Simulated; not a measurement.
Crystal: YbS, rock salt type, 2 atoms in the cell.

All numbers below come from an electronic-structure code, HSE06, plane waves, all-electron PAW datasets generated for the crystal, point nucleus.

Cutoff 340 eV; exchange singularity: regularized; k-mesh 4×4×4 Γ-centred; Fermi–Dirac smearing of 0.05 eV; no spin polarisation; no spin–orbit coupling.

Q: What equilibrium volume, lattice constant and bulk modulus does this give?

A: V₀ = 23.388 Å³/atom (a₀ = 5.720 Å), B₀ = 58.3 GPa, B₀′ = 4.10. The points behind the fit:

```
V (Å³/atom)   a (Å)  E − E(min) (meV/atom)  P (GPa)
     21.074  5.5243                  49.19     7.51
     21.761  5.5837                  22.76     4.87
     22.448  5.6419                   6.86     2.60
     23.135  5.6989                   0.00     0.64
     23.823  5.7547                   0.91    -1.04
```

The stress includes the program's correction for the finite plane-wave basis.

The k-mesh is modest, so these values aren't fully converged in k.
